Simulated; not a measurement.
**Co3Si4Ni (Pmm2) at 2 levels of theory**

One geometry, relaxed with PBE; plane waves with PAW potentials, scalar-relativistic. Collinear spin, ending at 0.3 μB a primitive cell. Gaps are the least over mesh and band path; pressure is positive in compression.

```
CELL_PARAMETERS angstrom
3.36010 0.00000 0.00000
0.00000 5.67629 0.00000
0.00000 0.00000 4.77013
ATOMIC_POSITIONS crystal
Co 0.50000 0.24975 0.66499
Co 0.50000 0.75025 0.66499
Co 0.00000 0.00000 0.33569
Si 0.50000 0.24367 0.15830
Si 0.50000 0.75633 0.15830
Si 0.00000 0.00000 0.84055
Si 0.00000 0.50000 0.83976
Ni 0.00000 0.50000 0.33742
```

```json
{"level": "PBE", "cutoff (eV)": "420", "k mesh": "12×8×8", "gap (eV)": "0", "pressure (GPa)": "0.0", "largest moment (μB)": "0.38"}
```

What comes out on the same cell with LDA?

```json
{"level": "LDA", "cutoff (eV)": "420", "k mesh": "12×8×8", "gap (eV)": "0", "pressure (GPa)": "-11.9", "largest moment (μB)": "0.25"}
```

It was reached by relaxing an invented guess, and it needn't be the stable form of this composition.

Timing: 3 of the runs behind this (inputs of 8 atoms) took 8.9 to 19 min of wall time each, on 4 threads of AMD EPYC (Zen 3). For example: LDA single point, 18 min; PBE cell relaxation, 19 min. This isn't a like-for-like benchmark. The hosts were shared, so the times are rough. The program was a development build.
